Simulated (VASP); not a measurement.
# MoS2 in VASP: single point with LDA

Aim: the single point of MoS2 with LDA.

All numbers are computed with VASP 6.6.1; they aren't measurements. Logs are shortened: lines on timing, memory, paths and dates and some standing lists are left out, and cuts for length are marked.

## 1. Starting point

The cell holds a slab with vacuum, 3 atoms: a = 3.160 Å, b = 3.160 Å, c = 30.000 Å, α = 90.00°, β = 90.00°, γ = 120.00°.

## 2. Single point, LDA

Contents of INCAR:

```
SYSTEM = MoS2
  PREC = Accurate
  ENCUT = 520
  EDIFF = 1E-6
  ISMEAR = -1
  SIGMA = 0.02
  LREAL = .FALSE.
  LASPH = .TRUE.
  NELM = 60
  ALGO = Normal
  ISIF = 2
  LWAVE = .FALSE.
  LCHARG = .TRUE.
  LELF = .TRUE.
  LVHAR = .TRUE.
```

Contents of KPOINTS:

```
regular mesh
0
G
  30 30 1
  0 0 0
```

Contents of POSCAR:

```
MoS2
1.0
    3.1600000000      0.0000000000      0.0000000000
   -1.5800000000      2.7366402760      0.0000000000
    0.0000000000      0.0000000000     30.0000000000
Mo S
1 2
Direct
    0.3333333333      0.6666666667      0.5000000000
    0.6666666667      0.3333333333      0.5521666667
    0.6666666667      0.3333333333      0.4478333333
```

Potentials or basis: VASP PAW LDA potentials, release 64 (Mo_sv, S).

Started as:

```
cat potpaw_LDA.64/Mo_sv/POTCAR potpaw_LDA.64/S/POTCAR > POTCAR
mpirun -np 1 vasp_std > vasp.out
```

OUTCAR:

```text
SYSTEM = MoS2
   PREC = Accurate
   ENCUT = 520
   EDIFF = 1E-6
   ISMEAR = -1
   LREAL = .FALSE.
   LASPH = .TRUE.
   NELM = 60
   ISIF = 2

 ion  position               nearest neighbor table
   1  0.333  0.667  0.500-   2 2.40   3 2.40   2 2.40   3 2.40   2 2.40   3 2.40
   2  0.667  0.333  0.552-   1 2.40   1 2.40   1 2.40
   3  0.667  0.333  0.448-   1 2.40   1 2.40   1 2.40

  LATTYP: Found a hexagonal cell.
 ALAT       =     3.1600000000
 C/A-ratio  =     9.4936708861

  Lattice vectors:

 A1 = (   3.1600000000,   0.0000000000,   0.0000000000)
 A2 = (  -1.5800000000,   2.7366402760,   0.0000000000)
 A3 = (   0.0000000000,   0.0000000000,  30.0000000000)

Analysis of symmetry for initial positions (statically):
=====================================================================
 Subroutine PRICEL returns:
 Original cell was already a primitive cell.

 Routine SETGRP: Setting up the symmetry group for a
 hexagonal supercell.

 Subroutine GETGRP returns: Found 12 space group operations
 (whereof 12 operations were pure point group operations)
 out of a pool of 24 trial point group operations.

The static configuration has the point symmetry D_3h.

Analysis of symmetry for dynamics (positions and initial velocities):
=====================================================================
 Subroutine PRICEL returns:
 Original cell was already a primitive cell.

 Routine SETGRP: Setting up the symmetry group for a
 hexagonal supercell.

 Subroutine GETGRP returns: Found 12 space group operations
 (whereof 12 operations were pure point group operations)
 out of a pool of 24 trial point group operations.

The dynamic configuration has the point symmetry D_3h.

 Subroutine INISYM returns: Found 12 space group operations
 (whereof 12 operations are pure point group operations),
 and found     1 'primitive' translations

----------------------------------------------------------------------------------------

                                     Primitive cell

  volume of cell :     259.4335

  direct lattice vectors                    reciprocal lattice vectors
     3.160000000  0.000000000  0.000000000     0.316455696  0.182705781  0.000000000
    -1.580000000  2.736640276  0.000000000     0.000000000  0.365411563  0.000000000
     0.000000000  0.000000000 30.000000000     0.000000000  0.000000000  0.033333333

  length of vectors
     3.160000000  3.160000000 30.000000000     0.365411563  0.365411563  0.033333333

[... 82 lines left out ...]
   EDIFF  = 0.1E-05   stopping-criterion for ELM
   LREAL  =      F    real-space projection
   EDIFFG = 0.1E-04   stopping-criterion for IOM
   NSW    =      0    number of steps for IOM
   IBRION =     -1    ionic relax: 0-MD 1-quasi-New 2-CG
   NFREE  =      0    steps in history (QN), initial steepest desc. (CG)
   ISIF   =      2    stress and relaxation
   ISYM   =      2    0-nonsym 1-usesym 2-fastsym
   POTIM  = 0.5000    time-step for ionic-motion
   TEBEG  =    0.0;   TEEND  =   0.0 temperature during run
   PSTRESS=    0.0 pullay stress
   NELECT =      26.0000    total number of electrons
   NUPDOWN=      -1.0000    fix difference up-down
   EMIN   =  10.00;   EMAX   =-10.00  energy-range for DOS
   EFERMI =   0.00;   METHOD = LEGACY
   ISMEAR =    -1;   SIGMA  =   0.02  broadening in eV -4-tet -1-fermi 0-gaus
   EFERMI_NEDOS =   21; number of points for ismear=-14 and -15
   IALGO  =     38    algorithm
   IMIX   =      4    mixing-type and parameters
     AMIX     =   0.40;   BMIX     =  1.00
     AMIX_MAG =   1.60;   BMIX_MAG =  1.00
  volume/ion in A,a.u.               =      86.48       583.58
  Fermi-wavevector in a.u.,A,eV,Ry     =   0.760427  1.436998  7.867549  0.578249
  Thomas-Fermi vector in A             =   1.859442
   LORBIT       =      0    0 simple, 1 ext, 2 COOP (PROOUT), +10 PAW based schemes
   GGA     = CA    functional components
   LHFCALC =     F    Hartree Fock is set to
   AEXX    =    0.0000 exact exchange contribution
   IVDW    =     0    specifies the selected vdW correction
   LEPSILON=     F    determine dielectric tensor
   LRPA    =     F    only Hartree local field effects (RPA)
 non-spin polarized calculation
  energy-cutoff  :      520.00
  volume of cell :      259.43
 maximum number of plane-waves:      7032
 NGX is ok and might be reduce to    24
   NGX = 11   NGY = 11   NGZ =111

 number of electron      26.0000002 magnetization

 Free energy of the ion-electron system (eV)
  ---------------------------------------------------
  ext. energy  EPLUGINS =         0.00000000
  ---------------------------------------------------
  free energy    TOTEN  =       -24.34041087 eV

  energy without entropy =      -24.34041087  energy(sigma->0) =      -24.34041087

 E-fermi :  -3.1436     XC(G=0):  -2.6441

 val. band max:       -3.5154250349   @ k =   0.3333   0.3333   0.0000
 cond. band min:      -1.7555780559   @ k =   0.3333   0.3333   0.0000
 fundamental gap:      1.7598469790
 Fermi energy:        -3.1435612919

 k-point     1 :       0.0000    0.0000    0.0000
  band No.  band energies     occupation
      1     -63.9759      2.00000
      2     -38.3350      2.00000
      3     -38.0866      2.00000
      4     -38.0866      2.00000
      5     -17.5701      2.00000
      6     -16.2453      2.00000
[... 457 lines left out ...]
      4     -38.1458      2.00000
      5     -16.4964      2.00000
      6     -15.8061      2.00000
[... 9 lines left out ...]
     16      -0.4185      0.00000
     17       0.5270      0.00000

 [... further k-points ...]

------------------------ aborting loop because EDIFF is reached ----------------------------------------

  FORCE on cell =-STRESS in cart. coord.  units (eV):
  Direction    XX          YY          ZZ          XY          YZ          ZX
  --------------------------------------------------------------------------------------
  -------------------------------------------------------------------------------------
  Total       -1.6759210     -1.6759210     -1.5371962     -0.0000000      0.0000000      0.0000000
  in kB      -10.3499457    -10.3499457     -9.4932266     -0.0000000      0.0000000      0.0000000
  external PRESSURE =     -10.0643727 kB  Pullay stress =       0.0000000 kB

 VOLUME and BASIS-vectors are now :
 -----------------------------------------------------------------------------
  energy-cutoff  :      520.00
  volume of cell :      259.43
      direct lattice vectors                 reciprocal lattice vectors
     3.160000000  0.000000000  0.000000000     0.316455696  0.182705781  0.000000000
    -1.580000000  2.736640276  0.000000000     0.000000000  0.365411563  0.000000000
     0.000000000  0.000000000 30.000000000     0.000000000  0.000000000  0.033333333

 POSITION                                       TOTAL-FORCE (eV/Angst)
 -----------------------------------------------------------------------------------
     -0.00000      1.82443     15.00000        -0.000000     -0.000000      0.000000
      1.58000      0.91221     16.56500         0.000000      0.000000     -0.482497
      1.58000      0.91221     13.43500        -0.000000      0.000000      0.482497
 -----------------------------------------------------------------------------------
    total drift:                                0.000000     -0.000000     -0.000000

  FREE ENERGIE OF THE ION-ELECTRON SYSTEM (eV)
  ---------------------------------------------------
  free  energy   TOTEN  =       -24.3404108686 eV

  energy  without entropy=      -24.3404108686  energy(sigma->0) =      -24.34041087
```

OSZICAR:

```text
N       E                     dE             d eps       ncg     rms          rms(c)
DAV:   1     0.159893034365E+03    0.15989E+03   -0.12936E+04  4518   0.115E+03
DAV:   2    -0.131977722915E+02   -0.17309E+03   -0.17099E+03  4444   0.244E+02
DAV:   3    -0.256758076522E+02   -0.12478E+02   -0.12375E+02  4059   0.634E+01
[... 15 lines left out ...]
DAV:  19    -0.243403978231E+02   -0.93729E-05   -0.42775E-07  2647   0.195E-03    0.157E-03
DAV:  20    -0.243404054271E+02   -0.76041E-05   -0.32308E-07  2288   0.235E-03    0.392E-04
DAV:  21    -0.243404086252E+02   -0.31981E-05   -0.91854E-08  2141   0.934E-04    0.280E-04
DAV:  22    -0.243404102737E+02   -0.16485E-05   -0.43276E-08  1882   0.474E-04    0.222E-04
DAV:  23    -0.243404108686E+02   -0.59493E-06   -0.58184E-09  1547   0.267E-04
   1 F= -.24340411E+02 E0= -.24340411E+02  d E =-.356531E-10
```

Run time: 6 min. Hardware: 1 thread of Intel Xeon 6975P-C (Granite Rapids), shared host; peak memory 0.55 GiB.

Results:

```
Free energy            : -24.3404 eV
Largest force          : 0.482 eV/Å
Band gap on the k mesh : 1.76 eV, direct
```

Forces in eV/Å, atoms in the order of the input:
```
Mo   0.000  0.000  0.000
S    0.000  0.000 -0.482
S    0.000  0.000  0.482
```
